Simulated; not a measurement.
input.yaml

```yaml
crystal:
  lattice:
    - [0.0, 2.2715772674, 2.2715772674]
    - [2.2715772674, 0.0, 2.2715772674]
    - [2.2715772674, 2.2715772674, 0.0]
  atoms:
    - { symbol: Co, position: [0.0, 0.0, 0.0], spin: 1.848 }
    - { symbol: Co, position: [0.5, 0.5, 0.5], spin: 1.848 }
hamiltonian:
  xc: rpbe
  pseudopotentials:
    kind: paw
    paw:
      Co: "pseudopotentials/Co.paw"
basis:
  ecutwfc: 420
  fft_grid_basis: typed
kpoints:
  mp_grid: { grid: [13, 13, 13], shift: [0, 0, 0] }
magnetization:
  spin_polarized: true
scf:
  occupations: { method: fermi_dirac, width: 0.05 }
  lower_state_search: "off"
output:
  stress: true
```

and its output:

```
Engine: dft, x86_64-unknown-linux-gnu
Pseudopotentials: kind: paw
Pseudopotential: Co, paw, valence charge 17, recommended cutoff 420 eV (normal) 
Functional definition: RPBE
  parameter kappa = 0.804
  parameter beta = 0.06672455060314922
  exchange = rpbe_x(kappa = kappa, mu = beta*pi^2/3)
  correlation = pbe_c(beta = beta)
Crystal: 2 atoms, lattice volume = 23.443 Å³
Basis set: ecut = 420 eV, 459 PW (Γ)
Bands: 23, of which v1, the nominal top of the filled ones, is band 17 counted from 1 (16 counted from 0)
Symmetry: 96 space group operations
Space group: Pm-3m (ITA 221), of the structure as read, at distance tolerance 2.9e-5 Å
Magnetic group: BNS 221.92 (UNI 1594), of the structure as read, at distance tolerance 2.9e-5 Å
k-points: 84 of 2197
Non-local potential: Co, projectors of the file, l = 0: 3, l = 1: 2, l = 2: 3, l = 3: 1
PAW form: soft (Blöchl's): semilocal exchange-correlation on the pseudo side does not see the compensation charge
PAW frozen core: Co, regenerated for the run's functional, and the local potential with it (the file was generated under x = pbe(κ = 0.804, μ = 0.2195149727645171), c = pbe(β = 0.06672455060314922))
PAW one-centre angular grid: Co, 590 points (default); XC on 64 Gauss nodes
Initial density: superposition of atomic densities (chi_scale 0.1, normalization cell)
Starting moments: Σ|m| = 3.696 μB on 2 of 2 sites
Initial wavefunctions: pseudopotential atomic-orbital guess
Functional: x = rpbe, c = pbe(β = 0.06672455060314922)
iter 1 solved again at ethr=3.93e-4 eV; its pass at ethr=3.10e-3 eV (dr2=1.34e-1 eV) is discarded
SCF iter   1: F=—  HF=-10260.209233 eV  |F-HF|=—  |Δ(HF+E_count)|=         —  Δρ=3.24e-2 (↑3.24e-2 ↓2.69e-2)  dr2=1.34e-1  dr2_m=1.48e-1  M=3.363 μB ∫|m|=3.382 μB  β_m=0.30  ethr=3.93e-4  ⟨swp⟩=1.0  Hψ=19790  notcnv=0
spin=Collinear: Kerker preconditioning applied to the charge; magnetization (m = ρ↑ − ρ↓) channel mixes plain (no charge-response kernel on spin).
SCF iter   2: F=—  HF=-10260.287903 eV  |F-HF|=—  |Δ(HF+E_count)|=   7.87e-2  Δρ=2.51e-2 (↑1.90e-2 ↓2.51e-2)  dr2=3.16e-2  dr2_m=9.30e-2  M=3.379 μB ∫|m|=3.416 μB  β_m=1.00  ethr=3.93e-4  ⟨swp⟩=2.1  Hψ=6151  notcnv=0
SCF iter   3: F=—  HF=-10260.346320 eV  |F-HF|=—  |Δ(HF+E_count)|=   5.84e-2  Δρ=8.93e-3 (↑6.46e-3 ↓8.93e-3)  dr2=1.71e-2  dr2_m=4.63e-3  M=3.348 μB ∫|m|=3.453 μB  β_m=1.00  ethr=9.28e-5  ⟨swp⟩=2.3  Hψ=7658  notcnv=0  defer=29
SCF iter   4: F=—  HF=-10260.376130 eV  |F-HF|=—  |Δ(HF+E_count)|=   2.98e-2  Δρ=4.82e-3 (↑4.82e-3 ↓1.11e-3)  dr2=2.59e-3  dr2_m=1.12e-3  M=3.357 μB ∫|m|=3.482 μB  β_m=1.00  ethr=5.04e-5  ⟨swp⟩=2.0  Hψ=8304  notcnv=0  defer=39
SCF iter   5: F=—  HF=-10260.396562 eV  |F-HF|=—  |Δ(HF+E_count)|=   2.04e-2  Δρ=3.12e-3 (↑3.12e-3 ↓1.33e-3)  dr2=5.15e-4  dr2_m=8.40e-4  M=3.377 μB ∫|m|=3.508 μB  β_m=1.00  ethr=7.61e-6  ⟨swp⟩=2.1  Hψ=4752  notcnv=0  defer=39
SCF iter   6: F=—  HF=-10260.408288 eV  |F-HF|=—  |Δ(HF+E_count)|=   1.17e-2  Δρ=2.00e-3 (↑1.28e-3 ↓2.00e-3)  dr2=1.20e-4  dr2_m=5.61e-4  M=3.398 μB ∫|m|=3.531 μB  β_m=1.00  ethr=1.51e-6  ⟨swp⟩=2.0  Hψ=7233  notcnv=0  defer=39
SCF iter   7: F=—  HF=-10260.416303 eV  |F-HF|=—  |Δ(HF+E_count)|=   8.01e-3  Δρ=2.36e-3 (↑5.00e-4 ↓2.36e-3)  dr2=6.00e-4  dr2_m=3.62e-4  M=3.416 μB ∫|m|=3.550 μB  β_m=1.00  ethr=3.52e-7  ⟨swp⟩=2.0  Hψ=6915  notcnv=0  defer=39
SCF iter   8: F=—  HF=-10260.420756 eV  |F-HF|=—  |Δ(HF+E_count)|=   4.45e-3  Δρ=1.62e-3 (↑6.07e-4 ↓1.62e-3)  dr2=2.19e-4  dr2_m=2.22e-4  M=3.430 μB ∫|m|=3.564 μB  β_m=1.00  ethr=3.52e-7  ⟨swp⟩=2.0  Hψ=6614  notcnv=0  defer=39
SCF iter   9: F=—  HF=-10260.423646 eV  |F-HF|=—  |Δ(HF+E_count)|=   2.89e-3  Δρ=1.70e-3 (↑5.29e-4 ↓1.70e-3)  dr2=3.89e-4  dr2_m=1.63e-4  M=3.441 μB ∫|m|=3.576 μB  β_m=1.00  ethr=3.52e-7  ⟨swp⟩=2.0  Hψ=6377  notcnv=0  defer=39
SCF iter  10: F=—  HF=-10260.425407 eV  |F-HF|=—  |Δ(HF+E_count)|=   1.76e-3  Δρ=1.82e-3 (↑7.64e-4 ↓1.82e-3)  dr2=5.92e-4  dr2_m=1.24e-4  M=3.451 μB ∫|m|=3.586 μB  β_m=0.30  ethr=3.52e-7  ⟨swp⟩=2.3  Hψ=6152  notcnv=0  defer=39
Mixer restart at iter 10: flushing history
spin-set hold released at iteration 10 (site moments contracting): the magnetisation degrees of freedom join the quasi-Newton model from the next iteration; the mixer history was flushed
SCF iter  11: F=—  HF=-10260.426620 eV  |F-HF|=—  |Δ(HF+E_count)|=   1.21e-3  Δρ=1.64e-3 (↑9.09e-4 ↓1.64e-3)  dr2=2.12e-4  dr2_m=2.46e-4  M=3.458 μB ∫|m|=3.593 μB  β_m=0.60  ethr=3.52e-7  ⟨swp⟩=2.0  Hψ=5664  notcnv=0  defer=39
SCF iter  12: F=—  HF=-10260.428193 eV  |F-HF|=—  |Δ(HF+E_count)|=   1.57e-3  Δρ=1.86e-3 (↑7.34e-4 ↓1.86e-3)  dr2=1.94e-4  dr2_m=3.46e-4  M=3.483 μB ∫|m|=3.620 μB  β_m=0.77  ethr=3.52e-7  ⟨swp⟩=2.0  Hψ=6998  notcnv=0  defer=39
SCF iter  13: F=—  HF=-10260.428319 eV  |F-HF|=—  |Δ(HF+E_count)|=   1.26e-4  Δρ=1.56e-3 (↑1.56e-3 ↓4.79e-4)  dr2=4.70e-4  dr2_m=6.62e-5  M=3.494 μB ∫|m|=3.633 μB  β_m=0.75  ethr=3.52e-7  ⟨swp⟩=2.0  Hψ=6857  notcnv=0  defer=39
SCF iter  14: F=—  HF=-10260.428225 eV  |F-HF|=—  |Δ(HF+E_count)|=   9.42e-5  Δρ=1.57e-4 (↑1.57e-4 ↓8.82e-5)  dr2=1.17e-6  dr2_m=3.04e-6  M=3.499 μB ∫|m|=3.638 μB  β_m=0.87  ethr=3.52e-7  ⟨swp⟩=2.0  Hψ=6255  notcnv=0  defer=39
SCF iter  15: F=—  HF=-10260.428225 eV  |F-HF|=—  |Δ(HF+E_count)|=   3.50e-8  Δρ=9.28e-5 (↑5.39e-5 ↓9.28e-5)  dr2=2.54e-6  dr2_m=9.13e-8  M=3.501 μB ∫|m|=3.639 μB  β_m=0.94  ethr=3.45e-9  ⟨swp⟩=2.1  Hψ=6792  notcnv=0  defer=39
iter 16 met the thresholds in force, and the SCF goes on: an eigenvalue changes by 1.29 meV, over its tolerance of 0.50 meV (output.eigenvalues, Limitations)
SCF iter  16: F=-10260.428224 eV  HF=-10260.428224 eV  |F-HF|=1.09e-7  |Δ(HF+E_count)|=   3.10e-7  Δρ=1.65e-5 (↑9.32e-6 ↓1.65e-5)  dr2=6.85e-8  dr2_m=4.95e-9  M=3.501 μB ∫|m|=3.639 μB  β_m=0.79  ethr=2.94e-10  ⟨swp⟩=2.8  Hψ=14137  notcnv=0
SCF iter  17: F=-10260.428224 eV  HF=-10260.428224 eV  |F-HF|=6.18e-11  |Δ(HF+E_count)|=   2.40e-8  Δρ=2.41e-6 (↑2.01e-6 ↓2.41e-6)  dr2=7.89e-10  dr2_m=5.60e-10  M=3.501 μB ∫|m|=3.639 μB  ethr=2.01e-10  ⟨swp⟩=2.5  Hψ=12223  notcnv=0
SCF 1 converged in 17 iterations: F = -10260.428224 eV  dr2 = 7.89e-10
SCF converged after 17 iterations
an eigenvalue changed by more than its tolerance at an iteration that met the thresholds in force, so the SCF went on 1 time: the last check found none over its tolerance
Magnetization: 3.5008 μB (18.7504 up, 15.2496 down)
Absolute magnetization: 3.6391 μB (∫|ρ↑−ρ↓|, with the PAW one-centre terms)
Spin contamination: 0.0381 ħ² per cell (⟨S²⟩ above its minimum at these occupations)
Per-site moments (μB) at R_I (Å): [(1.7584752287981769, 0.9370256228025), (1.7584752287981764, 0.9370256228025)]
Free energy (F): -10260.428224 eV
Harris-Foulkes:  -10260.428224 eV  (|F-HF|=6.18e-11)
Internal energy: -10260.403069 eV  (E = F + TS)
E sigma→0 (E₀):  -10260.415647 eV
Entropy (-TS):   -0.025155 eV (-12.578 meV/atom)
Fermi energy:    17.443789 eV
--- Per-component energies (eV) ---
  E_band       = -539.713837
  E_kinetic    = 910.125976
  E_local      = -6078.703861  (includes V_loc(G=0)·N_el)
  E_nonlocal   = 914.493222
  E_hartree    = 2555.916889
  E_xc         = -317.647931
  E_vxc        = -409.220674  (∫ρ·V_xc dr)
  E_paw        = -3046.605903  (= ΣΔE_a)
  E_vpaw       = -988.241210  (= ΣTr[D̂ρ^β])
  E_aug_tail   = 0.000178  (compensation charges beyond the density's cutoff)
  E_ewald      = -5197.889000
  E_core_change = -0.092639  (= ΣΔE_core)
  E_smearing   = -0.025155  (= −TS)
  E_closure    = 0.000000  (closes the sum)
  Σ components = -10260.428224   (vs F -10260.428224, Δ=0.00e0)
--- Stress (GPa, compression-positive) ---
       19.951214       0.000000       0.000000
       -0.000000      19.951214      -0.000000
       -0.000000       0.000000      19.951214
  P = ⅓ Tr σ = 19.9512 GPa (199.512 kbar)
```

Launched by

```sh
dft run input.yaml --threads 2 --pin off --max-ram 5120MiB --backend cpu --events-out ev --progress --plain --runs-dir out
```

On 2 threads of Intel(R) Xeon(R) 6975P-C (Granite Rapids) (shared host) this took about 4.1 s of wall time and 7 s of CPU time.
